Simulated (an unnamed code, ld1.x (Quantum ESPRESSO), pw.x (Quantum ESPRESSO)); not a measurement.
rhodium (Rh): does the TM potential hold in the solid?

ld1.x (Quantum ESPRESSO) 7.5 input, shortened:

```
&input
   title='Rh', zed=45., rel=1, dft='PBE', iswitch=3,
   config='[Kr] 4d8 5s1 5p0'
 /
 &inputp
   pseudotype=2, tm=.true., lloc=0,
   nlcc=.false.
 /
3
5P  2  1   0.00   0.00  4.20  4.20  0.0
4D  3  2   8.00   0.00  1.90  1.90  0.0
5S  1  0   1.00   0.00  2.55  2.55  0.0
 &test
   configts(1)='4d8 5s1 5p0'
 /
```

Atomic tests: cutoffs needed: 50 Ry and 70 Ry (the cutoffs (Ry, on a coarse ladder) from which the occupation-weighted sum of valence levels, in a spherical-Bessel basis at the reference potential, stays within 10 and 1 mRy of its value at 400 Ry); ghost test: no extra level below or beside the all-electron valence levels (p, d, s, f tested) (spherical-Bessel basis up to 400 Ry, 20 bohr box); largest excitation error: -404 meV (all-electron minus pseudo) for 4d6 5s0 5p0, out of 7 test configurations.

Crystal test: fcc Rh in pw.x 7.5, no spin, 15³ k-points, Fermi–Dirac smearing 0.01 Ry, cutoffs 85/340 Ry. The reference is all-electron LAPW (unnamed code) with the same functional, mesh and smearing; V0 and B0 come from Birch–Murnaghan fits to the pressures at five volumes. Errors are pseudo minus all-electron; Δ is the rms difference of the E(V) curves that follow from these fits, minima aligned, over ±6 % about the mean V0. Mesh and smearing are coarse, so the numbers serve the comparison and aren't converged zero-temperature values; the lattice is a test structure that the element need not adopt.

```tsv
V (Å³/atom)	P all-electron (GPa)	P pseudo (GPa)
13.416	13.98	38.18
13.769	6.11	27.65
14.122	-0.63	18.58
14.475	-6.40	10.76
14.828	-11.32	4.03
```

All-electron: a0 = 3.834 Å (V0 = 14.09 Å³/atom), B0 = 252.3 GPa.

Pseudopotential: mean pressure error (GPa): +19.49. The pressure does not cross zero within the volumes sampled, so no fit is given. The largest radius (4.20 bohr) exceeds half the bond length (2.56 bohr), so the spheres overlap, which is one possible source of error among others. This is a poor potential for the solid.

Question: At the middle volume, how do free energy and pressure move when the wave cutoff is lowered (ecutrho kept at four times it)?

Answer:

| cutoff (Ry) | shift of F (meV/atom) | shift of P (GPa) |
| --- | --- | --- |
| 38 | +1774.1 | -111.36 |
| 51 | +58.1 | -6.56 |
| 68 | +7.9 | +0.10 |

Input at the middle volume:

```
&control
  calculation='scf', prefix='x', pseudo_dir='./', outdir='./tmp', tstress=.true., disk_io='none'
/
&system
  ibrav=0, nat=1, ntyp=1, ecutwfc=85, ecutrho=340, nbnd=12,
  occupations='smearing', smearing='fd', degauss=0.01
/
&electrons
  conv_thr=1e-09, mixing_beta=0.4, electron_maxstep=70
/
ATOMIC_SPECIES
Rh 1.0 Rh.UPF
CELL_PARAMETERS angstrom
  0.00000000 1.91847173 1.91847173
  1.91847173 0.00000000 1.91847173
  1.91847173 1.91847173 0.00000000
ATOMIC_POSITIONS crystal
Rh 0.0000 0.0000 0.0000
K_POINTS automatic
15 15 15 0 0 0
```

```bash
pw.x < Rh.scf.in > Rh.scf.out
```

Lines of the output:

```
Message from routine setup:
     using ibrav=0 with symmetry is DISCOURAGED, use correct ibrav instead
     lattice parameter (alat)  =       5.1271  a.u.
     unit-cell volume          =      95.3000 (a.u.)^3
     number of electrons       =         9.00
     number of Kohn-Sham states=           12
     kinetic-energy cutoff     =      85.0000  Ry
     charge density cutoff     =     340.0000  Ry
     scf convergence threshold =      1.0E-09
     Exchange-correlation= PBE
     number of k points=   120  Fermi-Dirac smearing, width (Ry)=  0.0100
     iteration #  1     ecut=    85.00 Ry     beta= 0.40
     total energy              =     -44.30299544 Ry
     estimated scf accuracy    <       0.08846579 Ry
     iteration #  2     ecut=    85.00 Ry     beta= 0.40
     total energy              =     -44.31305636 Ry
     estimated scf accuracy    <       0.00290778 Ry
     iteration #  3     ecut=    85.00 Ry     beta= 0.40
     total energy              =     -44.31363663 Ry
     estimated scf accuracy    <       0.00018523 Ry
     iteration #  4     ecut=    85.00 Ry     beta= 0.40
     total energy              =     -44.31365495 Ry
     estimated scf accuracy    <       0.00000378 Ry
     iteration #  5     ecut=    85.00 Ry     beta= 0.40
     total energy              =     -44.31365576 Ry
     estimated scf accuracy    <       0.00000019 Ry
     iteration #  6     ecut=    85.00 Ry     beta= 0.40
     total energy              =     -44.31365577 Ry
     estimated scf accuracy    <          2.8E-09 Ry
     iteration #  7     ecut=    85.00 Ry     beta= 0.40
     the Fermi energy is    15.9485 ev
!    total energy              =     -44.31365577 Ry
     estimated scf accuracy    <          6.9E-11 Ry
     smearing contrib. (-TS)   =      -0.00614438 Ry
     The total energy is F=E-TS. E is the sum of the following terms:
     one-electron contribution =      11.06142675 Ry
     hartree contribution      =       4.12812383 Ry
     xc contribution           =      -8.27854166 Ry
     ewald contribution        =     -51.21852030 Ry
     convergence has been achieved in   7 iterations
          total   stress  (Ry/bohr**3)                   (kbar)     P=      185.79
     Message from routine punch:
     Nothing written, as per user request (disk_io='none')
```

The run at the middle volume (120 k-points, 7 iterations) took about 15 s on one core of a shared host (Neoverse-V1, 32 threads, 247 GiB, load 14).
